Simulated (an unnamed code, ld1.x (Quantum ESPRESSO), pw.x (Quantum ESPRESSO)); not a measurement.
# pw.x on fcc Re: one setting changed

Potential: norm-conserving Troullier–Martins (Kleinman–Bylander form), ld1.x (Quantum ESPRESSO) 7.5, LDA (PW92); core [Xe] 4f14, reference 5d5 6s2 6p0; waves: 6p (bound, empty): rc 3.60 bohr; 5d (bound): rc 1.45 bohr; 6s (bound): rc 1.85 bohr; local part: the s channel; core correction: a·sin(br)/r model core, default radius (core density twice the valence density).

The reference run (k-mesh 15³, cutoffs 100/400 Ry, Fermi–Dirac 0.01 Ry, mixing_beta 0.4, conv_thr 1e-9, no spin) gives 5.30 GPa at 14.368 Å³/atom, where all-electron LAPW gives 0.76 GPa. This run, with its own iteration cap, changes conv_thr to 1e-18, a wrong or extreme entry chosen on purpose.

```
&control
  calculation='scf', prefix='x', pseudo_dir='./', outdir='./tmp', tstress=.true., disk_io='none'
/
&system
  ibrav=0, nat=1, ntyp=1, ecutwfc=100, ecutrho=400, nbnd=11,
  occupations='smearing', smearing='fd', degauss=0.01
/
&electrons
  conv_thr=1e-18, mixing_beta=0.4, electron_maxstep=70
/
ATOMIC_SPECIES
Re 1.0 Re.UPF
CELL_PARAMETERS angstrom
  0.00000000 1.92954735 1.92954735
  1.92954735 0.00000000 1.92954735
  1.92954735 1.92954735 0.00000000
ATOMIC_POSITIONS crystal
Re 0.0000 0.0000 0.0000
K_POINTS automatic
15 15 15 0 0 0
```

```bash
pw.x < Re.scf.in > Re.scf.out
```

Q: How does the run end?

A: It converges in 20 iterations; the free energy moves by +0.0 meV/atom and the pressure by +0.00 GPa. The result is that of the reference run.

```
Message from routine setup:
     using ibrav=0 with symmetry is DISCOURAGED, use correct ibrav instead
     lattice parameter (alat)  =       5.1567  a.u.
     unit-cell volume          =      96.9601 (a.u.)^3
     number of electrons       =         7.00
     number of Kohn-Sham states=           11
     kinetic-energy cutoff     =     100.0000  Ry
     charge density cutoff     =     400.0000  Ry
     scf convergence threshold =      1.0E-18
     Exchange-correlation= PW
     number of k points=   120  Fermi-Dirac smearing, width (Ry)=  0.0100
     iteration #  1     ecut=   100.00 Ry     beta= 0.40
     total energy              =     -34.54573844 Ry
     estimated scf accuracy    <       0.03973500 Ry
     iteration #  2     ecut=   100.00 Ry     beta= 0.40
     total energy              =     -34.54510279 Ry
     estimated scf accuracy    <       0.00549550 Ry
     iteration #  3     ecut=   100.00 Ry     beta= 0.40
     total energy              =     -34.54612414 Ry
     estimated scf accuracy    <       0.00011548 Ry
     [... 14 iterations left out ...]
     iteration # 18     ecut=   100.00 Ry     beta= 0.40
     total energy              =     -34.54614152 Ry
     estimated scf accuracy    <          3.6E-18 Ry
     iteration # 19     ecut=   100.00 Ry     beta= 0.40
     total energy              =     -34.54614152 Ry
     estimated scf accuracy    <          1.2E-18 Ry
     iteration # 20     ecut=   100.00 Ry     beta= 0.40
     the Fermi energy is    17.5673 ev
!    total energy              =     -34.54614152 Ry
     estimated scf accuracy    <          6.4E-20 Ry
     smearing contrib. (-TS)   =      -0.00374034 Ry
     The total energy is F=E-TS. E is the sum of the following terms:
     one-electron contribution =      14.84341515 Ry
     hartree contribution      =       0.41098010 Ry
     xc contribution           =     -18.99060199 Ry
     ewald contribution        =     -30.80619445 Ry
     convergence has been achieved in  20 iterations
          total   stress  (Ry/bohr**3)                   (kbar)     P=       53.00
     Message from routine punch:
     Nothing written, as per user request (disk_io='none')
```

The run took about 70 s on one core of a shared host (Neoverse-V1, 32 threads, 247 GiB, load 23).
